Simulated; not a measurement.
Calculated ¹¹⁹Sn Mössbauer parameters for SnS under strain

Cell: a COD entry, relaxed with PBE at fixed cell and then changed (z stretched by 1 %, ions relaxed).

```
Sn S
1.0
    11.32000    0.00000    0.00000
     0.00000    4.05000    0.00000
     0.00000    0.00000    4.28442
Sn S
4 4
Direct
  0.12124 0.25000 0.11009
  0.37876 0.75000 0.61009
  0.62124 0.25000 0.38991
  0.87876 0.75000 0.88991
  0.85200 0.25000 0.47863
  0.64800 0.75000 0.97863
  0.35200 0.25000 0.02137
  0.14800 0.75000 0.52137
```

Atoms are numbered from 1 in the order listed; like atoms form one site, named after its first atom.

Method: Kohn–Sham DFT, PBE, plane waves and PAW, scalar-relativistic, 420 eV cutoff, Γ-centred 4×11×10 k-points, Fermi–Dirac smearing 0.02 eV.

Isomer shifts (against SnO₂) follow from the electron density at the nucleus, δ = α(ρ − ρ₀), with α = 0.099 mm s⁻¹ a₀³ and ρ₀ = 183191.44 a₀⁻³ from a line fitted to 8 measured compounds at this level of theory (rms miss 0.12 mm/s). ΔE_Q = ½eQV_zz(1 + η²/3)^½ with Q = -0.132 b for the 23.9 keV state.

Question: What would the ¹¹⁹Sn spectrum's parameters be?

Answer: 

```csv
site,atoms,first shell,ρ − ρ₀ (a₀⁻³),δ (mm/s),ΔE_Q (mm/s),η
Sn,"1, 2, 3, 4",3 S at 2.64–2.70 Å; also 2 S at 3.25 Å,33.9,3.35,0.96,0.26
```

The shift of Sn is typical of Sn(II), and the large splitting points to a stereochemically active lone pair.

Without spin–orbit coupling (the program notes it for Sn) the gradients can shift by some per cent, and by up to a factor of two, as the program warns. Shifts outside the range of the fitted compounds (-0.5 to 3.2 mm/s for Sn) are extrapolations.

Time and hardware: the run behind this (8 atoms in its input) took 2.4 min on one thread of Intel Xeon Platinum 8488C (Sapphire Rapids), with a peak memory of 1.1 GiB. Launch command: `dft run input.yaml --threads 1 --pin off --max-ram 3072MiB --backend cpu --events-out ev --progress --plain --runs-dir out`. The host was shared, and the program was a development build.
